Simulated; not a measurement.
Method: DFT PBE, scalar-relativistic, plane waves, PAW. All cells share a 420 eV cutoff and Γ-centred k meshes spaced about 0.3 Å⁻¹ or finer (0.25 for metals, 2π included). No spin polarisation.

This relaxed Si4Ru cell comes from a structure search over trial cells.

```
CELL_PARAMETERS angstrom
5.29125 0.00000 0.00000
0.00000 5.29125 0.00000
0.00000 0.00000 2.79067
ATOMIC_POSITIONS crystal
Si 0.27363 0.72637 0.50000
Si 0.72637 0.27363 0.50000
Si 0.27363 0.27363 0.50000
Si 0.72637 0.72637 0.50000
Ru 0.00000 0.00000 0.00000
```

Question: Is it a true minimum?

Answer: As far as tested, yes. The phonons on a 1×1×4 q mesh of the computed 5-atom cell show no imaginary mode. (Phonon run: 6×6×12 k mesh, Gaussian smearing of 0.10 eV.) After random moves of the atoms it relaxes back. The optical modes at Γ run from 129 to 496 cm⁻¹. Si is surrounded by 2 Si at 2.40 Å, 2 Ru at 2.48 Å and 4 Si at 2.79–2.90 Å; Ru is surrounded by 8 Si at 2.48 Å and 2 Ru at 2.79 Å.

Phonons of metals hang on the k mesh and the smearing.

Wall times, where recorded: PBE cell relaxation (5 atoms), 51 s on one thread; PBE phonon run, 2.8 min on 3 threads. They ran on Intel Xeon at 2.5 GHz (Skylake/Cascade Lake). Each time covers all that its run computed. The hosts were shared, and the program was a development build.
